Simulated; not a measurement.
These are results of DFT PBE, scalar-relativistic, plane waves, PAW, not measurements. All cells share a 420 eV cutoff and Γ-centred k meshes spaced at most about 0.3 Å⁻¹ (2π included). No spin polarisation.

All energies are static (0 K, no zero-point motion).

Question: Which of these relaxed structures of YAl5N6 is the lowest in energy?
A. Space group P-3m1 (No. 164), trigonal, a = 2.990 Å, c = 14.665 Å. Y has 6 N at 2.31 Å, 6 Y at 2.99 Å and 6 Al at 3.16 Å; around Al on a site of symmetry 3m lie 6 N at 2.08 Å; Al on a second site of symmetry 3m has 6 N at 2.06–2.09 Å, 9 Al at 2.91–2.99 Å and 3 Y at 3.16 Å; N on its first site is surrounded by 6 Al at 2.08–2.09 Å; 3 more sites not described.
B. Space group P31m (No. 157), trigonal, a = 5.635 Å, c = 5.099 Å. Y is surrounded by 3 N at 2.23 Å, 1 N at 2.38 Å, 1 N at 2.72 Å and 12 Al at 3.12–3.33 Å; around Al on a site of symmetry 3 lie 4 N at 1.86–1.92 Å, 9 Al at 3.12–3.25 Å, 1 N at 3.18 Å and 3 Y at 3.26 Å; around Al on a site of symmetry m lie 4 N at 1.90–1.99 Å, 1 Y at 3.12 Å, 8 Al at 3.12–3.18 Å, 1 N at 3.22 Å and 1 Y at 3.33 Å; N on a site of symmetry 3 has 4 Al at 1.92–1.95 Å; 2 more sites not described.
C. Space group P4/mmm (No. 123), tetragonal, a = 3.082 Å, c = 12.461 Å. Around Y lie 4 N at 2.18 Å, 2 N at 2.36 Å, 4 Y at 3.08 Å and 8 Al at 3.19 Å; around Al on a site of symmetry 4mm lie 2 N at 1.94 Å and 4 N at 2.18 Å; Al on a second site of symmetry 4mm is surrounded by 1 N at 1.95 Å, 4 N at 2.18 Å, 1 N at 2.33 Å, 8 Al at 2.93–3.08 Å and 4 Y at 3.19 Å; N on a site of symmetry 4mm has 1 Al at 1.94 Å, 4 Al at 2.18 Å and 1 Y at 2.36 Å; 4 more sites not described.

Answer: B. The next of these, A, lies 232 meV/atom higher. Counting N atoms around Al and Y (those within 1.25 times the shortest such distance or 1.15 times the sum of covalent radii; a plus sign parts nearer from farther groups; a slash parts the counts of unlike sites): B has Y 4+1, Al 4; A has Y 6, Al 6; C has Y 6, Al 1+5/2+4. All come from invented guesses.

Cells relaxed within their symmetry can be saddle points. Some structure types and database cells were kept out of the candidates from the start, so a known form may be missing.
